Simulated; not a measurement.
Computed with DFT PBE, scalar-relativistic, plane waves, PAW. All cells share a 420 eV cutoff and Γ-centred k meshes spaced at most about 0.3 Å⁻¹ (2π included). No spin polarisation.

These are static total energies at zero pressure.

Question: Order these relaxed structures of Na₃AlO₃ by energy, lowest first, with the energy over the lowest of them.
A.

```
CELL_PARAMETERS angstrom
2.94411 -6.39411 0.00000
2.94411 6.39411 0.00000
-1.41566 0.00000 5.33530
ATOMIC_POSITIONS crystal
Na 0.75988 0.24012 0.50000
Na 0.24012 0.75988 0.50000
Na 0.23337 0.23337 0.47072
Na 0.76663 0.76663 0.52928
Na 0.66729 0.33270 0.00000
Na 0.33270 0.66729 0.00000
Al 0.09968 0.90032 0.00000
Al 0.90032 0.09968 0.00000
O 0.96009 0.62666 0.76618
O 0.37334 0.03991 0.23382
O 0.85742 0.85742 0.15170
O 0.62666 0.96009 0.76618
O 0.03991 0.37334 0.23382
O 0.14258 0.14258 0.84830
```

B.

```
CELL_PARAMETERS angstrom
6.96243 0.00000 0.00000
-3.48121 6.02964 0.00000
0.00000 0.00000 4.92531
ATOMIC_POSITIONS crystal
Na 0.66204 0.74964 0.75000
Na 0.08760 0.33796 0.75000
Na 0.25036 0.91240 0.75000
Na 0.33796 0.25036 0.25000
Na 0.91240 0.66204 0.25000
Na 0.74964 0.08760 0.25000
Al 0.66667 0.33333 0.75000
Al 0.33333 0.66667 0.25000
O 0.40292 0.29646 0.75000
O 0.70354 0.10646 0.75000
O 0.89354 0.59708 0.75000
O 0.10646 0.40292 0.25000
O 0.59708 0.70354 0.25000
O 0.29646 0.89354 0.25000
```

Answer: A (0 meV/atom), B (134 meV/atom). Forms: A C2/m; B P6_3/m. Counting O atoms around Al and Na (those within 1.25 times the shortest such distance or 1.15 times the sum of covalent radii; a plus sign parts nearer from farther groups; a slash parts the counts of unlike sites): A has Na 4/4+2, Al 4; B has Na 4+1, Al 3. Both come from invented guesses.

Cells relaxed within their symmetry can be saddle points. Some structure types and database cells were kept out of the candidates from the start, so a known form may be missing.
